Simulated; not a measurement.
Computed with an electronic-structure code, DFT PBE, scalar-relativistic, plane waves, PAW. Settings: cutoff 420 eV, Γ-centred meshes spaced at most about 0.3 Å⁻¹, and about 0.25 Å⁻¹ or finer for metals (2π included), Gaussian smearing. No spin polarisation.

Each guess is relaxed in cell and atoms at zero pressure, on a coarse mesh first where it starts far from rest and then on a converged one. The steps can't lower the symmetry of the start, but it can rise. Energies are static (0 K, no zero-point motion).

Two unrelaxed guesses for GePdF₄:

Guess 1.

```xyz
6
Lattice="4.3148 0.0000 0.0000 0.0000 4.3148 0.0000 0.0000 0.0000 4.6451" Properties=species:S:1:pos:R:3 pbc="T T T"
Ge    0.0000    0.0000    3.4838
Pd    2.1574    2.1574    2.0385
F     3.4350    3.4350    4.3647
F     0.8798    0.8798    4.3647
F     0.8798    3.4350    4.3647
F     3.4350    0.8798    4.3647
```

Guess 2.

```xyz
6
Lattice="0.0000 3.3143 3.3143 3.3143 0.0000 3.3143 3.3143 3.3143 0.0000" Properties=species:S:1:pos:R:3 pbc="T T T"
Ge    0.0000    0.0000    0.0000
Pd    4.9714    4.9714    4.9714
F     2.4937    4.1349    4.1349
F     2.4937    2.4937    2.4937
F     4.1349    2.4937    4.1349
F     4.1349    4.1349    2.4937
```

Task: Do they relax into the same structure? If not, which is lower?

Result: No. Guess 1 ends lower, by 1.20 eV/atom. Guess 1: P4mm at 14.4 Å³/atom → P4mm at 17.9 Å³/atom; Guess 2: F-43m at 12.1 Å³/atom → F-43m at 11.9 Å³/atom. Counting F atoms around Ge and Pd (those within 1.25 times the shortest such distance or 1.15 times the sum of covalent radii; the shortest distance is added where it is long for a bond), the end of guess 1 has Ge 4, Pd 4 and the end of guess 2 has Ge 12 from 2.7 Å, Pd 12 from 2.7 Å. End of guess 1. Conventional cell: a = 5.421 Å, c = 3.644 Å. Ge has 4 F at 2.05 Å; Pd is surrounded by 4 F at 2.00 Å; around F lie 1 Pd at 2.00 Å and 1 Ge at 2.05 Å. End of guess 2. Conventional cell: a = 6.577 Å. Ge is surrounded by 12 F at 2.73 Å and 4 Pd at 2.85 Å; Pd has 12 F at 2.73 Å and 4 Ge at 2.85 Å; F is surrounded by 6 F at 2.31–2.34 Å, 3 Ge at 2.73 Å and 3 Pd at 2.73 Å.

Ends held by symmetry can be saddle points. No dispersion correction is applied, so the spacing and binding between layers, chains or molecules are poorly described (P4mm), and this can change margins and order among such cells.
